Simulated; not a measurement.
**Structure search for Be4ZnSe**

Level of theory: DFT PBE, scalar-relativistic, plane waves, PAW. Settings: cutoff 420 eV, Γ-centred meshes spaced at most about 0.3 Å⁻¹, and about 0.25 Å⁻¹ or finer for metals (2π included), Gaussian smearing. No spin polarisation.

The zero of energy is the elements' standard structures at the same level; no fitted shifts are applied.

These are static total energies at zero pressure. The comparison covers the computed candidates alone. For metals, differences of a few meV/atom aren't resolved. The reference form of Se is held partly by dispersion forces, which this level lacks.

Invented guesses were relaxed alike, and ends that match in structure were merged. ΔE counts from the first row. Coordination counts Be or Zn atoms around Se (for each partner element, those within 1.25 times its shortest distance or 1.15 times the sum of covalent radii, where it is the nearest in units of that sum or under 1.3).

```tsv
#	reached from	type and space group	atoms	Å³/atom	coordination	ΔE (meV/atom)	gap on mesh (eV)
1	NbVO4 type (P1), changed on relaxing	Cm (No. 8)	6	13.2	Se 5	0	0.00
2	random cell	P-6m2 (No. 187)	6	13.8	Se 5	142	0.00
3	a cell proposed by chemical analogy	Pmm2 (No. 25)	6	12.7	Se 8	167	0.00
4	random cell	Amm2 (No. 38)	6	13.4	Se 6	189	0.00
5	random cell	P3m1 (No. 156)	6	14.5	Se 6	219	0.00
6	random cell	P-6m2 (No. 187)	6	13.6	Se 6	227	0.00
```

The lowest: Space group Cm (No. 8), monoclinic, a = 6.479 Å, b = 3.716 Å, c = 6.568 Å, β = 90.6°. Around Be on its first site lie 1 Be at 2.25 Å, 3 Se at 2.32–2.35 Å, 2 Be at 2.46 Å and 1 Be at 2.74 Å; Be on its second site is surrounded by 1 Be at 2.03 Å, 5 Be at 2.31–2.46 Å, 1 Se at 2.31 Å, 3 Zn at 2.40–2.41 Å and 1 Be at 2.74 Å; Be on its third site has 1 Be at 2.03 Å, 1 Se at 2.25 Å, 3 Zn at 2.35–2.36 Å and 3 Be at 2.43–2.46 Å; Zn has 3 Be at 2.15–2.17 Å and 6 Be at 2.35–2.41 Å; around Se lie 5 Be at 2.25–2.35 Å; 1 more site not described. Its energy over the elements is +0.05 eV/atom. The separate elements lie lower, so it is unstable against them. An observed structure of this formula, if there is one, may be missing.

```yaml
crystal:
  lattice:
    - [3.23939, -1.85799, 0.00000]
    - [3.23939, 1.85799, 0.00000]
    - [-0.06500, 0.00000, 6.56814]
  atoms:
    - { symbol: Be, position: [0.62612, 0.62612, 0.20002] }
    - { symbol: Be, position: [0.26177, 0.26177, 0.40836] }
    - { symbol: Be, position: [0.26820, 0.26820, 0.71750] }
    - { symbol: Be, position: [0.60196, 0.60196, 0.54225] }
    - { symbol: Zn, position: [0.93309, 0.93309, 0.57306] }
    - { symbol: Se, position: [0.29607, 0.29607, 0.05881] }
```

The second: Space group P-6m2 (No. 187), hexagonal, a = 3.764 Å, c = 6.755 Å. Be on a site of symmetry -6m2 is surrounded by 3 Zn at 2.17 Å and 6 Be at 2.39 Å; around Be on a second site of symmetry -6m2 lie 3 Se at 2.17 Å; Zn has 3 Be at 2.17 Å and 6 Be at 2.39 Å; around Se lie 3 Be at 2.17 Å and 2 Be at 2.38 Å; 1 more site not described. Counting Be or Zn atoms around Se, the first and the second both have Se 5. Cells relaxed within their symmetry can be saddle points. Some structure types and database cells were kept out of the candidates from the start, so a known form may be missing.
